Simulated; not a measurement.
Theory: DFT PBE, scalar-relativistic, plane waves, PAW. Settings: cutoff 420 eV, Γ-centred meshes spaced at most about 0.3 Å⁻¹, and about 0.25 Å⁻¹ or finer for metals (2π included), Gaussian smearing. No spin polarisation.

Temperature and zero-point effects are left out.

Two relaxed structures of B2Sb3Os:

1.

```
B Sb Os
1.0
     4.88939    0.00000    0.00000
     0.00000    4.88939    0.00000
     0.00000    0.00000    4.42860
B Sb Os
2 3 1
Cartesian
  2.4447 2.4447 0.0000
  0.0000 0.0000 0.0000
  0.0000 2.4447 0.0000
  2.4447 0.0000 0.0000
  2.4447 2.4447 2.2143
  0.0000 0.0000 2.2143
```

2.

```
B Sb Os
1.0
     4.04855    0.00000    0.00000
     0.00000    4.04855    0.00000
     0.00000    0.00000    7.53457
B Sb Os
2 3 1
Direct
  0.50000 0.00000 0.85351
  0.00000 0.50000 0.14649
  0.50000 0.00000 0.55334
  0.00000 0.50000 0.44666
  0.00000 0.00000 0.00000
  0.50000 0.50000 0.00000
```

Problem. Which would you expect to be lower, and how large is the difference?

Solution. Cell 2 is lower, by 277 meV/atom. Cell 1 has space group P4/mmm (No. 123), 17.6 Å³/atom and no gap on its mesh; cell 2 has space group P-4m2 (No. 115), 20.6 Å³/atom and no gap. The shortest distance is 2.21 Å (B–Os and B–Sb) in cell 1 and 2.26 Å (B–Sb) in cell 2. Cell 2 holds Sb–Sb nets (shortest 2.97 Å); in cell 1 the shortest Sb–Sb distance is 3.30 Å, near bonding range too. The lower one is the more open, so pressure narrows the difference. Even the lower one lies +0.74 eV/atom against the reference forms of the elements (uncorrected), so neither is stable at this level. In cell 1, B on its first site has 2 Sb at 2.21 Å and 4 Sb at 2.44 Å; Sb on a site of symmetry mmm is surrounded by 4 B at 2.44 Å; around Os lie 2 B at 2.21 Å and 12 Sb at 3.30–3.46 Å; 2 more sites not described. In cell 2, B is surrounded by 3 Sb at 2.26–2.31 Å and 2 Os at 2.31 Å; Sb on a site of symmetry 2mm has 1 B at 2.26 Å and 4 Sb at 2.97 Å; Os has 4 B at 2.31 Å and 4 Sb at 2.86 Å; 1 more site not described. Both come from invented guesses.

Spin–orbit coupling, which can matter for Os and Sb, is left out. Cells relaxed within their symmetry can be saddle points.
